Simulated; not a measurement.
Could CdHg exist in this structure?

Plane-wave DFT with scalar-relativistic PAW potentials. The crystal relaxes under LDA to P6_3/mmc with a = 2.976 Å, c = 10.897 Å, 20.89 Å³/atom. No spin polarisation. The structure is a made-up candidate, not known to be the stable one.

```
Cd Hg
1.0
     2.97552    0.00000    0.00000
    -1.48776    2.57688    0.00000
     0.00000    0.00000   10.89685
Cd Hg
2 2
Cartesian
  0.0000 0.0000 0.0000
  0.0000 0.0000 5.4484
  0.0000 1.7179 2.7242
  1.4878 0.8590 8.1726
```

Problem. Test it against the elements, against displacements at the zone centre and against strain.

Solution.
- Energy over the elements: 0.015 eV/atom (LDA, standard states in the same functional, gases uncorrected)
- Optical modes at Γ: all 9 real, 11 to 96 cm⁻¹ (LDA, no gap at this level, so no LO-TO term)
- Least eigenvalue of the elastic tensor: -44 GPa (LDA, smearing 0.15 eV on a cell relaxed with it; where the run has no gap this value hangs on mesh and smearing)

It fails: it lies above its elements; a homogeneous strain lowers the energy. As a saddle point it would distort to lower symmetry at 0 K, though thermal motion sometimes holds such a structure on average at high temperature.

Spin-orbit coupling is left out, which matters for the bands of heavy elements.

Run times: 5 timed runs behind this needed 9.4 s to 10 min of wall time each (median 94 s), on one thread (processor not recorded). For example: LDA cell relaxation (4 atoms), 94 s; LDA elastic-constant run (4 atoms), 5.6 min; LDA phonon run, 10 min. The times give a sense of scale, and aren't a controlled comparison. The program was a development build.
